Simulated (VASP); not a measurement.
**CeO: single point with PBE+U**

CeO:

```
CELL_PARAMETERS angstrom
0.00000 2.42596 2.42596
2.42596 0.00000 2.42596
2.42596 2.42596 0.00000
ATOMIC_POSITIONS crystal
Ce 0.50000 0.50000 0.50000
O 0.00000 0.00000 0.00000
```

The cell comes from a database or a generator and needn't be the stable form of this composition.

```yaml
Program: VASP 6.6.1
Task: single point
Functional: PBE
Potentials_or_basis: VASP PAW PBE potentials, release 64 (Ce, O)
Cutoff: 520 eV
k_mesh: 7 × 7 × 7
Occupations: gaussian, width 0.05 eV
Spin: collinear spin, random start
Starting_moments: "[-0.48, 0.0] μB"
Hubbard_terms: Ce f U = 6 eV
Further_INCAR_settings: ALGO = Fast; EDIFF = 1e-06; NBANDS = 20
```

```yaml
Pressure: 20.1 GPa
Band_gap_on_the_k_mesh: 0.20 eV, indirect (least direct gap 0.77 eV)
Net_moment: 0.00 μB per cell
Valence_electrons_inside_the_program's_atomic_spheres: Ce 9.81; O 5.04
```

Levels at points of the mesh, in eV from the valence-band top:
Spin up:
```tsv
k point	band 5	band 6	band 7	band 8	band 9	band 10	band 11	band 12	band 13	band 14
(0.00, 0.00, 0.00)	-17.69	-5.16	-5.16	-5.16	-0.59	0.22	0.22	0.22	1.15	2.05
```
Spin down:
| k point | band 5 | band 6 | band 7 | band 8 | band 9 | band 10 | band 11 | band 12 | band 13 | band 14 |
| --- | --- | --- | --- | --- | --- | --- | --- | --- | --- | --- |
| (0.00, 0.00, 0.00) | -17.69 | -5.16 | -5.16 | -5.16 | -0.59 | 0.22 | 0.22 | 0.22 | 1.15 | 2.05 |

Eigenvalues of the final occupation matrices:
```tsv
site	spin	trace	eigenvalues
site 1 f	1	0.44	0.01 0.01 0.01 0.04 0.04 0.04 0.27
site 1 f	2	0.44	0.01 0.01 0.01 0.04 0.04 0.04 0.27
```

Run time: 74 s on 1 thread of Intel(R) Xeon(R) 6975P-C (Granite Rapids), with other jobs on the host, peak memory 0.2 GiB.

Caveat: the magnetic or orbital state may not be the lowest; spin-orbit coupling is left out, which moves the levels of the heavy elements; an odd mesh through Γ misses points on the zone boundary, where band edges often lie.
